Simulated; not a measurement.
Theory: DFT PBE, scalar-relativistic, plane waves, PAW. All cells share a 420 eV cutoff and Γ-centred k meshes spaced at most about 0.3 Å⁻¹ (about 0.25 or finer for metals, 2π included). No spin polarisation in the final relaxations.

Temperature and zero-point effects are left out. All come from trial cells, and lower structures may exist.

Task: Which of these relaxed structures of Ta3Al2N5 is the lowest in energy?
A.

```xyz
10
Lattice="2.9224 0.0000 0.0000 -1.4612 2.5308 0.0000 0.0000 0.0000 13.8366" Properties=species:S:1:pos:R:3 pbc="T T T"
Ta    0.0000    1.6872   12.3866
Ta    0.0000    1.6872    1.4500
Ta    0.0000    1.6872    6.9183
Al    0.0000    1.6872    9.6500
Al    0.0000    1.6872    4.1867
N     0.0000    0.0000    8.3708
N     0.0000    0.0000   10.9344
N     0.0000    0.0000    0.0000
N     0.0000    0.0000    2.9022
N     0.0000    0.0000    5.4658
```

B.

```xyz
10
Lattice="2.9205 0.0000 0.0000 -1.4603 2.5292 0.0000 0.0000 0.0000 13.8691" Properties=species:S:1:pos:R:3 pbc="T T T"
Ta    0.0000    1.6862   10.9632
Ta    0.0000    1.6862    0.0000
Ta    0.0000    1.6862    2.9059
Al    0.0000    1.6862    5.6389
Al    0.0000    1.6862    8.2302
N     0.0000    0.0000    9.5171
N     0.0000    0.0000   12.4184
N     0.0000    0.0000    1.4507
N     0.0000    0.0000    4.3520
N     0.0000    0.0000    6.9346
```

Result: B. It has Ta and Al ordered on tungsten carbide sites, space group P-6m2 (No. 187); the next, A, with Ta and Al ordered on tungsten carbide sites, space group P-6m2 (No. 187), lies 16 meV/atom higher. Counting N atoms around Al and Ta (those within 1.25 times the shortest such distance or 1.15 times the sum of covalent radii), the lowest and the next both have Ta 6, Al 6.

These runs have no spin–orbit coupling, which can matter for Ta. Cells relaxed within their symmetry can be saddle points. Some structure types and database cells were kept out of the candidates from the start, so a known form may be missing.

Of two of the runs behind this (PBE cell relaxation; inputs of 10 atoms), the shorter took 3.2 min of wall time and the longer 3.9 min, on one thread of Arm Neoverse N1. Launch command: `dft run input.yaml --threads 1 --pin off --max-ram 2560MiB --backend cpu --events-out ev --progress --plain --runs-dir out`. The hosts were shared, and the program was a development build.
